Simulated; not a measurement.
All numbers below come from an electronic-structure code, DFT PBE, scalar-relativistic, plane waves, PAW. Settings: cutoff 420 eV, Γ-centred meshes spaced at most about 0.3 Å⁻¹, and about 0.25 Å⁻¹ or finer for metals (2π included), Gaussian smearing. No spin polarisation in the final relaxations.

Temperature and zero-point effects are left out. All come from trial cells, and lower structures may exist.

Task: Order these relaxed structures of LaNb2N2 by energy, lowest first, with the energy over the lowest of them.
A.

```
La Nb N
1.0
     6.97175    0.00000    0.00000
     0.00000    6.97175    0.00000
     0.00000    0.00000    3.75687
La Nb N
2 4 4
Direct
  0.00000 0.00000 0.00000
  0.50000 0.50000 0.00000
  0.35136 0.85136 0.50000
  0.14864 0.35136 0.50000
  0.64864 0.14864 0.50000
  0.85136 0.64864 0.50000
  0.14560 0.64560 0.50000
  0.35440 0.14560 0.50000
  0.85440 0.35440 0.50000
  0.64560 0.85440 0.50000
```

B.

```
La Nb N
1.0
     3.46862    0.00000    0.00000
    -1.73431    3.00391    0.00000
     0.00000    0.00000    8.51465
La Nb N
1 2 2
Direct
  0.00000 0.00000 0.00000
  0.33333 0.66667 0.66315
  0.66667 0.33333 0.33685
  0.00000 0.00000 0.68038
  0.00000 0.00000 0.31962
```

C.

```
La Nb N
1.0
    -1.55865    1.55865    7.68373
     1.55865   -1.55865    7.68373
     1.55865    1.55865   -7.68373
La Nb N
1 2 2
Cartesian
  0.0000 0.0000 0.0000
  0.0000 0.0000 4.8432
  0.0000 0.0000 10.5242
  0.0000 0.0000 2.6382
  0.0000 0.0000 12.7293
```

D.

```
La Nb N
1.0
     3.61519    0.00000    0.00000
    -1.80759    3.13084    0.00000
     0.00000    0.00000    6.75282
La Nb N
1 2 2
Direct
  0.00000 0.00000 0.00000
  0.33333 0.66667 0.63085
  0.66667 0.33333 0.36915
  0.33333 0.66667 0.28733
  0.66667 0.33333 0.71267
```

Result: C (0 meV/atom), D (41 meV/atom), B (275 meV/atom), A (601 meV/atom). Forms: C I4/mmm; D P-3m1; B P-3m1; A P4/mbm. Counting N atoms around La and Nb (those within 1.25 times the shortest such distance or 1.15 times the sum of covalent radii): C has La 2, Nb 5; D has La 6, Nb 4; B has La 2, Nb 3; A has La 8, Nb 3.

A magnetic state wasn't ruled out in cells without spin, among them I4/mmm, P-3m1 at 17.7 Å³/atom. Cells relaxed within their symmetry can be saddle points. Some structure types and database cells were kept out of the candidates from the start, so a known form may be missing.

Timing: 4 of the runs behind this (PBE cell relaxation; inputs of 5 to 10 atoms) took 1.7 to 6.7 min of wall time each, on one thread of Intel Xeon at 2.7 GHz. Launch command: `dft run input.yaml --threads 1 --pin off --max-ram 2560MiB --backend cpu --events-out ev --progress --plain --runs-dir out`. The hosts were shared, so the times are rough. The program was a development build.
